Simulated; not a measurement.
# ZnCdSe2: the cost of one run

Computed with an electronic-structure code (reference: DFT, PBE, plane waves, PAW, unless a step's input says otherwise).

2 further runs of the same task are left out: 1 for a known fault of the program, 1 that didn't finish.

### 1 The structure to begin with

Symmetry: R3m, No. 160, trigonal system. The conventional cell has a = 4.159 Å, b = 4.159 Å, c = 20.590 Å, α = 90.00°, β = 90.00°, γ = 120.00°. Around Zn (site symmetry 3m) lie 4 Se at 2.44 to 2.51 Å. Cd (site symmetry 3m) has 4 Se at 2.61 to 2.64 Å as nearest neighbours. Around Se (site symmetry 3m) lie 3 Zn at 2.51 Å and 1 Cd at 2.64 Å. Se (site symmetry 3m) has 1 Zn at 2.44 Å and 3 Cd at 2.61 Å as nearest neighbours.

Structure file:

```cif
data_structure
_symmetry_space_group_name_H-M 'R3m:H'
_symmetry_Int_Tables_number 160
_cell_length_a 4.1589
_cell_length_b 4.1589
_cell_length_c 20.5895
_cell_angle_alpha 90.000
_cell_angle_beta 90.000
_cell_angle_gamma 120.000
_cell_volume 308.41
loop_
_atom_site_label
_atom_site_type_symbol
_atom_site_symmetry_multiplicity
_atom_site_Wyckoff_symbol
_atom_site_fract_x
_atom_site_fract_y
_atom_site_fract_z
_atom_site_occupancy
Zn1 Zn 3 a 0.66667 0.33333 0.33293 1
Cd1 Cd 3 a 0.33333 0.66667 0.16850 1
Se1 Se 3 a 0.33333 0.66667 0.29692 1
Se2 Se 3 a 0.00000 0.00000 0.11833 1
```

### 2 Baseline

input.yaml reads:

```yaml
crystal:
  lattice:
    - [2.0794383414, 1.2005642862, 6.8631760779]
    - [-2.0794383414, 1.2005642862, 6.8631760779]
    - [0.0, -2.4011285723, 6.8631760779]
  atoms:
    - { symbol: Zn, position: [1.00040616, 0.00040616, 0.00040616] }
    - { symbol: Cd, position: [0.4981709035, 0.4981709035, 0.4981709035] }
    - { symbol: Se, position: [0.369750401, 0.369750401, 0.369750401] }
    - { symbol: Se, position: [0.8816725355, 0.8816725355, 0.8816725355] }
kpoints:
  mp_grid: { grid: [6, 6, 6] }
hamiltonian:
  xc: pbe
scf:
  occupations: { method: fixed }
  n_extra_bands: 5
output:
  forces: true
  stress: true
  eigenvalues: true
```

Launch:

```bash
$ dft run input.yaml --threads 4 --pin off --max-ram 3686MiB --backend cpu --events-out ev --progress --plain --runs-dir out
```

What time and memory should one allow on 4 threads of Arm Neoverse N1, shared host?

About 5.1 s, with a peak of 0.44 GiB.
